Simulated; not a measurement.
IrRu₂: stable or not

The cell was found from a structure generator's guess, not taken from experiment.

The calculation used an electronic-structure code, DFT PBE, scalar-relativistic, plane waves, PAW. Cutoff 420 eV, Γ-centred 18×18×8 mesh (3-atom cell), Gaussian smearing of 0.10 eV, no spin polarisation.

```
CELL_PARAMETERS angstrom
2.70595 0.00000 0.00000
-1.35298 2.34342 0.00000
0.00000 0.00000 6.64145
ATOMIC_POSITIONS crystal
Ru 0.66667 0.33333 0.66170
Ru 0.33333 0.66667 0.33830
Ir 0.00000 0.00000 0.00000
```

The zero of energy is the elements' standard structures at the same level; no fitted shifts are applied.

Task: These tests were run: energy against the elements; random kick, then relaxation without symmetry; phonons at Γ; elastic tensor. What do they show?

Result:

| test | result |
| --- | --- |
| energy against the elements | +0.02 eV/atom |
| random kick, then relaxation without symmetry | returns |
| phonons at Γ | lowest optical mode 103 cm⁻¹ |
| elastic tensor | least eigenvalue 153 GPa |

It fails none of these tests outright. Other phases of the system weren't compared here, so this isn't yet thermodynamic stability. Phonons away from Γ weren't computed. Undecided within the accuracy: energy against the elements.

For metals, differences of a few meV/atom aren't resolved. These runs have no spin–orbit coupling, which can matter for Ir. The kick test ran on a coarse mesh. The run for the phonons used an 18×18×8 k mesh and Fermi–Dirac smearing of 0.15 eV. The run for the elastic tensor used an 18×18×8 k mesh and Fermi–Dirac smearing of 0.15 eV.

Wall-clock times, where recorded: PBE single point (2 runs, 3 atoms), 1 to 3.5 s each; PBE cell relaxation (2 runs, 3 atoms), 20 to 39 s each; PBE phonon run, 6.5 min; PBE elastic-constant run (3 atoms), 7 min. They ran on one thread of Intel Xeon Gold 6455B (Sapphire Rapids). The times give a sense of scale, and aren't a controlled comparison. The hosts were shared with other jobs. The program was a development build.
